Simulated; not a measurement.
**YSi (CsCl type): equation of state**

How stiff is YSi (CsCl type)? Energies and pressures are computed at volumes on both sides of the relaxed cell and fitted. This structure was made by substitution into a known type, so it needn't be the compound's stable form.

Method: DFT PBE, scalar-relativistic, plane waves, PAW.

2 further runs of the same task are left out: 1 that didn't finish, 1 set aside as unsound or not needed. Runs told in other sessions of the task aren't counted.

## 1. The structure to begin with

The structure is cubic, space group Pm-3m (No. 221). Conventional cell: a = 3.540 Å, b = 3.540 Å, c = 3.540 Å, α = 90.00°, β = 90.00°, γ = 90.00°. Y (site symmetry m-3m) is surrounded by 8 Si at 3.07 Å. Around Si (site symmetry m-3m) lie 8 Y at 3.07 Å.

Structure file:

```cif
data_structure
_symmetry_space_group_name_H-M 'Pm-3m'
_symmetry_Int_Tables_number 221
_cell_length_a 3.5404
_cell_length_b 3.5404
_cell_length_c 3.5404
_cell_angle_alpha 90.000
_cell_angle_beta 90.000
_cell_angle_gamma 90.000
_cell_volume 44.38
loop_
_atom_site_label
_atom_site_type_symbol
_atom_site_symmetry_multiplicity
_atom_site_Wyckoff_symbol
_atom_site_fract_x
_atom_site_fract_y
_atom_site_fract_z
_atom_site_occupancy
Y1 Y 1 a 0.00000 0.00000 0.00000 1
Si1 Si 1 b 0.50000 0.50000 0.50000 1
```

An earlier run at PBE left this cell at 22.188 Å³/atom and 0.00 GPa (10×10×10 mesh).

Volume factors to run: 0.980, 1.020, 0.960, 1.040, 1.070, 1.100, 0.945.

## 2. Volume × 0.980

Input file input.yaml:

```yaml
crystal:
  lattice:
    - [3.5165959053, 0.0, 0.0]
    - [0.0, 3.5165959053, 0.0]
    - [0.0, 0.0, 3.5165959053]
  atoms:
    - { symbol: "Y", position: [0.0, 0.0, 0.0] }
    - { symbol: Si, position: [0.5, 0.5, 0.5] }
basis:
  ecutwfc: 420
  ecutrho_ratio: 4
kpoints:
  mp_grid: { grid: [10, 10, 10] }
hamiltonian:
  xc: pbe
scf:
  occupations: { method: gaussian, width: 0.05 }
output:
  forces: true
  stress: true
  eigenvalues: true
```

On the command line:

```bash
> dft run input.yaml --threads 2 --pin off --max-ram 2662MiB --backend cpu --events-out ev --progress --plain --runs-dir out
```

The log of the run, cut to the lines that bear on the results:

```text
Warning: RAYON_NUM_THREADS=2 ignored (pool sized by the plan → 2); use --threads N
[...]
Pseudopotentials: kind: paw
Pseudopotential: Y, paw, valence charge 11, recommended cutoff 420 eV (normal), Y.paw
Pseudopotential: Si, paw, valence charge 4, recommended cutoff 420 eV (normal), Si.paw
Functional definition: PBE
[...]
Crystal: 2 atoms, lattice volume = 43.488 Å³
Basis set: ecut = 420 eV, 847 PW (Γ), exchange–correlation on 48×48×48 points (8 copies of the dense FFT grid, shifted against one another)
Bands: 12, of which v1, the nominal top of the filled ones, is band 8 counted from 1 (7 counted from 0)
Symmetry: 48 space group operations
Space group: Pm-3m (ITA 221), of the structure as read, at distance tolerance 3.5e-5 Å
k-points: 56 of 1000
[...]
SCF iter   1: F=—  HF=-4485.332261 eV  |F-HF|=—  |Δ(HF+E_count)|=         —  Δρ=3.15e-3  dr2=8.77e-3  ethr=1.77e-3  ⟨swp⟩=5.0  Hψ=3925  notcnv=0
[...]
SCF iter   6: F=-4485.330297 eV  HF=-4485.330297 eV  |F-HF|=7.22e-10  |Δ(HF+E_count)|=   5.59e-9  Δρ=1.56e-6  dr2=1.31e-9  ethr=2.73e-10  ⟨swp⟩=3.7  Hψ=2367  notcnv=0
the search or the solves at the SCF's close seem to have found levels that the self-consistency loop had missed (the run counts 1). By its estimate they hold under 1e-12 electrons; where the run keeps them, the occupations were computed again with them
[...]
SCF converged after 6 iterations
Free energy (F): -4485.330297 eV
[...]
E sigma→0 (E₀):  -4485.328082 eV
Entropy (-TS):   -0.004429 eV (-2.214 meV/atom)
Fermi energy:    10.739415 eV
[...]
--- Forces (eV/Å), atoms counted from 1 ---
  atom   1  Y     -0.00000000     0.00000000     0.00000000
  atom   2  Si     0.00000000    -0.00000000     0.00000000
[...]
--- Stress (GPa, compression-positive) ---
        1.520843      -0.000000       0.000000
       -0.000000       1.520843       0.000000
        0.000000       0.000000       1.520843
  P = ⅓ Tr σ = 1.5208 GPa (15.208 kbar)
--- Band table (eV; the first three rows and the last of 56) ---
  k-point 0: bands = ["-31.9320", "-11.7999", "-11.7999", "-11.7999", "1.1312", "9.7711", "9.7711", "12.2118", "12.2118", "12.2118", "14.5896", "14.5896"]
[...]
```

Run time: 1.1 s. Hardware: 2 threads of Arm Neoverse V2, shared host; peak memory 0.31 GiB.

In short: volume 21.744 Å³/atom, pressure 1.52 GPa, a metal on this mesh.

## 3. Volume × 1.020

input.yaml: that of step 2 with these lines changed.

```diff
@@ -2,5 +2,5 @@
   lattice:
-    - [3.5165959053, 0.0, 0.0]
-    - [0.0, 3.5165959053, 0.0]
-    - [0.0, 0.0, 3.5165959053]
+    - [3.5638041681, 0.0, 0.0]
+    - [0.0, 3.5638041681, 0.0]
+    - [0.0, 0.0, 3.5638041681]
   atoms:
```

On the command line:

```bash
> dft run input.yaml --threads 2 --pin off --max-ram 2662MiB --backend cpu --events-out ev --progress --plain --runs-dir out
```

The log of the run, cut to the lines that bear on the results:

```text
Warning: RAYON_NUM_THREADS=2 ignored (pool sized by the plan → 2); use --threads N
[...]
[... 4 set-up lines as earlier in the session ...]
[...]
Crystal: 2 atoms, lattice volume = 45.263 Å³
Basis set: ecut = 420 eV, 895 PW (Γ), exchange–correlation on 48×48×48 points (8 copies of the dense FFT grid, shifted against one another)
Bands: 12, of which v1, the nominal top of the filled ones, is band 8 counted from 1 (7 counted from 0)
[... 1 set-up line as earlier in the session ...]
Space group: Pm-3m (ITA 221), of the structure as read, at distance tolerance 3.6e-5 Å
k-points: 56 of 1000
[...]
SCF iter   1: F=—  HF=-4485.332645 eV  |F-HF|=—  |Δ(HF+E_count)|=         —  Δρ=3.03e-3  dr2=9.05e-3  ethr=1.77e-3  ⟨swp⟩=5.0  Hψ=3886  notcnv=0
[...]
SCF iter   6: F=-4485.330482 eV  HF=-4485.330482 eV  |F-HF|=1.13e-9  |Δ(HF+E_count)|=   9.59e-9  Δρ=1.86e-6  dr2=1.89e-9  ethr=3.97e-10  ⟨swp⟩=3.6  Hψ=2369  notcnv=0
[...]
SCF converged after 6 iterations
Free energy (F): -4485.330482 eV
[...]
E sigma→0 (E₀):  -4485.328533 eV
Entropy (-TS):   -0.003898 eV (-1.949 meV/atom)
Fermi energy:    10.227583 eV
[...]
--- Forces (eV/Å), atoms counted from 1 ---
  atom   1  Y     -0.00000000    -0.00000000     0.00000000
  atom   2  Si    -0.00000000     0.00000000    -0.00000000
[...]
--- Stress (GPa, compression-positive) ---
       -1.402442       0.000000       0.000000
       -0.000000      -1.402442      -0.000000
        0.000000      -0.000000      -1.402442
  P = ⅓ Tr σ = -1.4024 GPa (-14.024 kbar)
--- Band table (eV; the first three rows and the last of 56) ---
  k-point 0: bands = ["-32.5629", "-12.4330", "-12.4330", "-12.4330", "0.8019", "9.3620", "9.3620", "11.6274", "11.6274", "11.6274", "13.9473", "13.9473"]
[...]
```

It took 0.89 s on 2 threads of Arm Neoverse V2, shared host; peak memory 0.31 GiB.

In short: volume 22.631 Å³/atom, pressure -1.40 GPa, metallic.

## 4. At 0.960 of the relaxed volume

input.yaml: that of step 3 with these lines changed.

```diff
@@ -2,5 +2,5 @@
   lattice:
-    - [3.5638041681, 0.0, 0.0]
-    - [0.0, 3.5638041681, 0.0]
-    - [0.0, 0.0, 3.5638041681]
+    - [3.492508876, 0.0, 0.0]
+    - [0.0, 3.492508876, 0.0]
+    - [0.0, 0.0, 3.492508876]
   atoms:
```

On the command line:

```bash
> dft run input.yaml --threads 2 --pin off --max-ram 2662MiB --backend cpu --events-out ev --progress --plain --runs-dir out
```

The log of the run, cut to the lines that bear on the results:

```text
Warning: RAYON_NUM_THREADS=2 ignored (pool sized by the plan → 2); use --threads N
[...]
[... 4 set-up lines as earlier in the session ...]
[...]
Crystal: 2 atoms, lattice volume = 42.600 Å³
Basis set: ecut = 420 eV, 847 PW (Γ), exchange–correlation on 48×48×48 points (8 copies of the dense FFT grid, shifted against one another)
Bands: 12, of which v1, the nominal top of the filled ones, is band 8 counted from 1 (7 counted from 0)
[... 2 set-up lines as earlier in the session ...]
k-points: 56 of 1000
[...]
SCF iter   1: F=—  HF=-4485.319028 eV  |F-HF|=—  |Δ(HF+E_count)|=         —  Δρ=3.13e-3  dr2=7.96e-3  ethr=1.77e-3  ⟨swp⟩=5.0  Hψ=3940  notcnv=0
[...]
the search or the solves at the SCF's close seem to have found levels that the self-consistency loop had missed (the run counts 1). By its estimate they hold under 1e-12 electrons; where the run keeps them, the occupations were computed again with them
[...]
SCF converged after 6 iterations
Free energy (F): -4485.317335 eV
[...]
E sigma→0 (E₀):  -4485.315000 eV
Entropy (-TS):   -0.004669 eV (-2.335 meV/atom)
Fermi energy:    11.010577 eV
[...]
--- Forces (eV/Å), atoms counted from 1 ---
  atom   1  Y     -0.00000000    -0.00000000     0.00000000
  atom   2  Si     0.00000000    -0.00000000    -0.00000000
[...]
--- Stress (GPa, compression-positive) ---
        3.182236      -0.000000       0.000000
       -0.000000       3.182236       0.000000
        0.000000      -0.000000       3.182236
  P = ⅓ Tr σ = 3.1822 GPa (31.822 kbar)
--- Band table (eV; the first three rows and the last of 56) ---
  k-point 0: bands = ["-31.5987", "-11.4651", "-11.4651", "-11.4651", "1.3060", "9.9868", "9.9868", "12.5210", "12.5210", "12.5210", "14.9291", "14.9291"]
[...]
```

Run time: 1.1 s. Hardware: 2 threads of Arm Neoverse V2, shared host; peak memory 0.31 GiB.

In short: volume 21.300 Å³/atom, pressure 3.18 GPa, metallic.

(Part 1 of 2 ends here.)
